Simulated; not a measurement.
Theory: DFT PBE, scalar-relativistic, plane waves, PAW. All cells share a 420 eV cutoff and Γ-centred k meshes spaced at most about 0.3 Å⁻¹ (about 0.25 or finer for metals, 2π included). No spin polarisation.

These are static total energies at zero pressure.

Two relaxed structures of NbMo₂S₆:

A.

```xyz
9
Lattice="3.2725 0.0000 0.0000 -1.6363 2.8341 0.0000 0.0000 0.0000 19.8460" Properties=species:S:1:pos:R:3 pbc="T T T"
Nb    0.0000    0.0000    9.9230
Mo    0.0000    0.0000   16.5703
Mo    0.0000    0.0000    3.2757
S     0.0000    1.8894   18.1117
S     0.0000    1.8894    4.8162
S     0.0000    1.8894   11.5101
S     1.6363    0.9447    1.7343
S     1.6363    0.9447    8.3359
S     1.6363    0.9447   15.0298
```

B.

```xyz
9
Lattice="5.6257 0.0000 0.0000 -2.8128 4.8720 0.0000 0.0000 0.0000 6.9561" Properties=species:S:1:pos:R:3 pbc="T T T"
Nb    0.0000    0.0000    0.0000
Mo    2.8128    1.6240    0.0000
Mo    0.0000    3.2480    0.0000
S     1.8669    3.2335    1.5736
S     1.8919    0.0000    1.5736
S    -0.9460    1.6384    1.5736
S    -1.8669    3.2335    5.3826
S     3.7337    0.0000    5.3826
S     0.9460    1.6384    5.3826
```

Question: Which placement of the atoms is lower in energy, and by how much?

Answer: B is lower, by 19 meV/atom. The two share one framework of sites and differ in which element sits where. A has space group P-3m1 (No. 164), 20.5 Å³/atom and no gap on its mesh; B has space group P-31m (No. 162), 21.2 Å³/atom and no gap. Counting S atoms around Mo and Nb (those within 1.25 times the shortest such distance or 1.15 times the sum of covalent radii, 1.27 where that leaves under three), A and B both have Nb 6, Mo 6. In A, Nb is surrounded by 6 S at 2.47 Å; Mo is surrounded by 6 S at 2.44 Å; S on its first site is surrounded by 3 Mo at 2.44 Å; 2 more sites not described. In B, around Nb lie 6 S at 2.46 Å and 6 Mo at 3.25 Å; around Mo lie 6 S at 2.44 Å, 3 Mo at 3.25 Å and 3 Nb at 3.25 Å; S is surrounded by 2 Mo at 2.44 Å and 1 Nb at 2.46 Å. Both come from invented guesses. The lowest form computed isn't among them: it has space group P-6m2 (No. 187), 28.2 Å³/atom and lies 176 meV/atom below the best shown.

For metals, differences of a few meV/atom aren't resolved. No dispersion correction is applied, so the spacing and binding between layers, chains or molecules are poorly described (P-3m1, P-31m), and this can change margins and order among such cells. In P-3m1, P-31m an odd number of electrons in the primitive cell allows no gap without spin; a larger cell or a magnetic state could open one. Cells relaxed within their symmetry can be saddle points.
